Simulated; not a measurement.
Input

```yaml
crystal:
  lattice:
    - [0.0, 2.4761568683, 2.4761568683]
    - [2.4761568683, 0.0, 2.4761568683]
    - [2.4761568683, 2.4761568683, 0.0]
  atoms:
    - { symbol: Mn, position: [0.125, 0.125, 0.125] }
    - { symbol: Mn, position: [0.875, 0.875, 0.875] }
hamiltonian:
  xc: pbe
  pseudopotentials:
    kind: paw_fr
    paw:
      Mn: "pseudopotentials/Mn.paw"
basis:
  ecutwfc: 420
  fft_grid_basis: typed
kpoints:
  mp_grid: { grid: [11, 11, 11], shift: [0, 0, 0] }
magnetization:
  noncollinear: true
  spin_orbit: true
scf:
  occupations: { method: fermi_dirac, width: 0.1 }
```

Terminal output

```
Engine: dft, x86_64-unknown-linux-gnu
Pseudopotentials: kind: paw_fr
Pseudopotential: Mn, paw_fr, valence charge 15, recommended cutoff 420 eV (normal) 
Functional definition: PBE
  parameter kappa = 0.804
  parameter beta = 0.06672455060314922
  exchange = pbe_x(kappa = kappa, mu = beta*pi^2/3)
  correlation = pbe_c(beta = beta)
non-collinear run that drives no moment, with spin-orbit: no starting moment large enough to seed its density (crystal.atoms[].spin), no starting occupations that ask for one, no magnetisation constraint and no magnetic field, so the semilocal B_xc is pinned to zero
Crystal: 2 atoms, lattice volume = 30.364 Å³
Basis set: ecut = 420 eV, 609 PW (Γ)
Bands: 38, of which v1, the nominal top of the filled ones, is band 30 counted from 1 (29 counted from 0)
Symmetry: 48 space group operations + 48 with time reversal
Magnetic group: BNS 227.129 (UNI 1631), of the structure as read, at distance tolerance 3.1e-5 Å
k-points: 56 of 1331
Projection manifold: j_resolved (fully-relativistic pseudo-atomic orbitals)
Non-local potential: Mn, projectors of the file, l = 0: 3, l = 1: 4, l = 2: 6, l = 3: 2
PAW form: soft (Blöchl's): semilocal exchange-correlation on the pseudo side does not see the compensation charge
PAW one-centre angular grid: Mn, 590 points (default); XC on 64 Gauss nodes
Initial density: superposition of atomic densities (chi_scale 0.1, normalization cell)
Initial wavefunctions: pseudopotential atomic-orbital guess
Functional: x = pbe(κ = 0.804, μ = 0.2195149727645171), c = pbe(β = 0.06672455060314922)
SCF iter   1: F=—  HF=-7795.442028 eV  |F-HF|=—  |Δ(HF+E_count)|=         —  Δρ=5.57e-2  dr2=7.79e-1  dr2_m=0.00e0 (ungated)  ethr=3.10e-3  |M|=0.00e0 ∫|m|=0.00e0 μB  |m|>n=0.0e0 m-floor=0.0e0 τ_xc=0.0e0  β_m=0.30  ⟨swp⟩=7.6  Hψ=5080  notcnv=0
spin=Noncollinear: Kerker preconditioning applied to the charge; magnetization (m_x, m_y, m_z) channels mix plain (no charge-response kernel on spin).
SCF iter   2: F=—  HF=-7795.350787 eV  |F-HF|=—  |Δ(HF+E_count)|=   9.12e-2  Δρ=4.40e-2  dr2=5.08e-1  dr2_m=0.00e0 (ungated)  ethr=2.60e-3  |M|=0.00e0 ∫|m|=0.00e0 μB  |m|>n=0.0e0 m-floor=0.0e0 τ_xc=0.0e0  β_m=0.63  ⟨swp⟩=1.8  Hψ=1370  notcnv=0
SCF iter   3: F=—  HF=-7795.196980 eV  |F-HF|=—  |Δ(HF+E_count)|=   1.54e-1  Δρ=6.03e-3  dr2=1.74e-2  dr2_m=0.00e0 (ungated)  ethr=1.69e-3  |M|=0.00e0 ∫|m|=0.00e0 μB  |m|>n=0.0e0 m-floor=0.0e0 τ_xc=0.0e0  β_m=0.81  ⟨swp⟩=2.0  Hψ=1677  notcnv=0
SCF iter   4: F=—  HF=-7795.197656 eV  |F-HF|=—  |Δ(HF+E_count)|=   6.76e-4  Δρ=7.67e-3  dr2=1.03e-2  dr2_m=0.00e0 (ungated)  ethr=5.79e-5  |M|=0.00e0 ∫|m|=0.00e0 μB  |m|>n=0.0e0 m-floor=0.0e0 τ_xc=0.0e0  β_m=0.72  ⟨swp⟩=2.0  Hψ=1747  notcnv=0
SCF iter   5: F=—  HF=-7795.196364 eV  |F-HF|=—  |Δ(HF+E_count)|=   1.29e-3  Δρ=1.35e-3  dr2=3.83e-4  dr2_m=0.00e0 (ungated)  ethr=3.42e-5  |M|=0.00e0 ∫|m|=0.00e0 μB  |m|>n=0.0e0 m-floor=0.0e0 τ_xc=0.0e0  β_m=0.86  ⟨swp⟩=2.0  Hψ=1678  notcnv=0
SCF iter   6: F=—  HF=-7795.196463 eV  |F-HF|=—  |Δ(HF+E_count)|=   9.93e-5  Δρ=4.15e-4  dr2=3.49e-5  dr2_m=0.00e0 (ungated)  ethr=1.28e-6  |M|=0.00e0 ∫|m|=0.00e0 μB  |m|>n=0.0e0 m-floor=0.0e0 τ_xc=0.0e0  β_m=0.92  ⟨swp⟩=1.9  Hψ=1509  notcnv=0
SCF iter   7: F=—  HF=-7795.196508 eV  |F-HF|=—  |Δ(HF+E_count)|=   4.44e-5  Δρ=4.00e-4  dr2=3.48e-5  dr2_m=0.00e0 (ungated)  ethr=1.16e-7  |M|=0.00e0 ∫|m|=0.00e0 μB  |m|>n=0.0e0 m-floor=0.0e0 τ_xc=0.0e0  β_m=0.92  ⟨swp⟩=2.0  Hψ=1914  notcnv=0
SCF iter   8: F=—  HF=-7795.196505 eV  |F-HF|=—  |Δ(HF+E_count)|=   2.70e-6  Δρ=5.87e-5  dr2=6.41e-7  dr2_m=0.00e0 (ungated)  ethr=1.16e-7  |M|=0.00e0 ∫|m|=0.00e0 μB  |m|>n=0.0e0 m-floor=0.0e0 τ_xc=0.0e0  β_m=0.96  ⟨swp⟩=2.0  Hψ=1445  notcnv=0
SCF iter   9: F=-7795.196505 eV  HF=-7795.196505 eV  |F-HF|=1.50e-9  |Δ(HF+E_count)|=   7.40e-8  Δρ=7.08e-6  dr2=9.49e-9  dr2_m=0.00e0 (ungated)  ethr=3.33e-10  |M|=0.00e0 ∫|m|=0.00e0 μB  |m|>n=0.0e0 m-floor=0.0e0 τ_xc=0.0e0  ⟨swp⟩=3.0  Hψ=2805  notcnv=0
SCF 1 converged in 9 iterations: F = -7795.196505 eV  dr2 = 9.49e-9
SCF converged after 9 iterations
Magnetization: |M| = 0.0000 μB,  M = (+0.0000, +0.0000, +0.0000) μB
Absolute magnetization: 0.0000 μB (∫|m|)
  site 0: m = (+0.0000, +0.0000, +0.0000) μB, |m| = 0.0000 μB  (R = 0.88 Å)
  site 1: m = (+0.0000, +0.0000, +0.0000) μB, |m| = 0.0000 μB  (R = 0.88 Å)
Free energy (F): -7795.196505 eV
Harris-Foulkes:  -7795.196505 eV  (|F-HF|=1.50e-9)
Internal energy: -7795.132102 eV  (E = F + TS)
E sigma→0 (E₀):  -7795.164304 eV
Entropy (-TS):   -0.064403 eV (-32.201 meV/atom)
Fermi energy:    12.999704 eV
--- Per-component energies (eV) ---
  E_band       = -519.574413
  E_kinetic    = 618.294262
  E_local      = -4356.826891  (includes V_loc(G=0)·N_el)
  E_nonlocal   = 481.893327
  E_hartree    = 1813.514477
  E_xc         = -228.265487
  E_vxc        = -292.254518  (∫ρ·V_xc dr)
  E_paw        = -2599.571675  (= ΣΔE_a)
  E_vpaw       = -597.717076  (= ΣTr[D̂ρ^β])
  E_aug_tail   = -0.000019  (compensation charges beyond the density's cutoff)
  E_ewald      = -3524.170095
  E_smearing   = -0.064403  (= −TS)
  E_closure    = -0.000000  (closes the sum)
  Σ components = -7795.196505   (vs F -7795.196505, Δ=0.00e0)
```

The run behind this (2 atoms in its input) took 16 s on one thread (processor not recorded). The program was a development build.
